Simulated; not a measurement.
This CoW3 structure is the end of a relaxation. The cell was found from a structure generator's guess, not taken from experiment.

The calculation used DFT PBE, scalar-relativistic, plane waves, PAW. Cutoff 420 eV, Γ-centred mesh, Gaussian smearing, no spin polarisation.

```
CELL_PARAMETERS angstrom
2.68439 0.00000 0.00000
0.00000 2.68439 0.00000
0.00000 0.00000 8.20716
ATOMIC_POSITIONS crystal
Co 0.50000 0.50000 0.00000
W 0.00000 0.00000 0.77875
W 0.00000 0.00000 0.22125
W 0.50000 0.50000 0.50000
```

Energies over the elements count from the elements' standard structures at the same level, with no fitted energy shifts.

Q: Find its symmetry and describe it.

A: P4/mmm (No. 123), with Co and W ordered on fcc sites. Conventional cell: a = 2.684 Å, c = 8.207 Å. Co has 8 W at 2.63 Å and 4 Co at 2.68 Å; W on a site of symmetry 4mm is surrounded by 4 Co at 2.63 Å, 4 W at 2.68 Å and 4 W at 2.97 Å; W on a site of symmetry 4/mmm is surrounded by 4 W at 2.68 Å and 8 W at 2.97 Å.

Q: What is its formation energy per atom?

A: +0.17 eV/atom. The separate elements lie lower, so it is unstable against them.

Q: Is it a metal?

A: Yes, bands cross the Fermi level on the 18×18×6 mesh.

The last run used an 18×18×6 mesh (in the run's order of axes) for its 4-atom cell and Gaussian smearing of 0.10 eV. Spin–orbit coupling, which can matter for W, is left out. Trial moments died out on the coarse mesh, so the last step has no spin; another magnetic start might hold. Symmetry constrained the relaxation, so the result can be a saddle point.

Wall times with 4 atoms in the input, where recorded: PBE single point, 25 s; PBE cell relaxation (2 runs), 2.5 to 6.4 min each. They ran on one thread of Intel Xeon at 2.5 GHz (Skylake/Cascade Lake). Launch command: `dft run input.yaml --threads 1 --pin off --max-ram 2560MiB --backend cpu --events-out ev --progress --plain --runs-dir out`. This isn't a like-for-like benchmark. The hosts were shared, and the program was a development build.
